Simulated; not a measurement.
An input (plane waves, PAW) for ThSb (rocksalt structure) that has something wrong with it:

```yaml
crystal:
  lattice:
    - [0.0, 3.1832849202, 3.1832849202]
    - [3.1832849202, 0.0, 3.1832849202]
    - [3.1832849202, 3.1832849202, 0.0]
  atoms:
    - { symbol: Th, position: [0.5, 0.5, 0.5] }
    - { symbol: Sb, position: [0.0, 0.0, 0.0] }
basis:
  ecutwfc: 420
  ecutrho_ratio: 4
kpoints:
  mp_grid: { grid: [10, 10, 10] }
hamiltonian:
  xc: pbe
  hubbard: { sites: [{ species: Sb, l: g, u_eff: 30.0 }] }
scf:
  occupations: { method: gaussian, width: 0.05 }
  max_iter: 75
output:
  forces: true
  stress: true
magnetization:
  noncollinear: true
  spin_orbit: true
```

Launched as:
```sh
dft run input.yaml --threads 4 --pin off --max-ram 8192MiB --backend cpu --events-out ev --progress --plain --runs-dir out
```

What is wrong with it?

A U on a shell that isn't there. Against the sound input: hamiltonian.hubbard: {"sites": [{"species": "Sb", "l": "g", "u_eff": 30.0}]} (the cap on iterations is only a precaution).

What the program printed:

```
Error: YAML parse error: error: line 16 column 12: hamiltonian.hubbard: unknown variant `g`, expected one of `s`, `p`, `d`, `f`
  --> <input>:16:12
   |
```

The input was refused before any iteration. It ran for 0.02 s on 4 threads of Arm Neoverse V2, with other jobs on the host, peak memory 0.022 GiB. The run before the change (PBE with spin–orbit coupling, 420 eV, 10×10×10 mesh) gave:

| run | P (GPa) | gap on the mesh (eV) | cell moment (μB) | largest force component (eV/Å) |
| --- | --- | --- | --- | --- |
| sound | 0.0 | metal | 0.00 (no moment typed) | 0.000 |

The start was a prototype's sites filled with these elements; the Crystallography Open Database holds the compound in this structure.
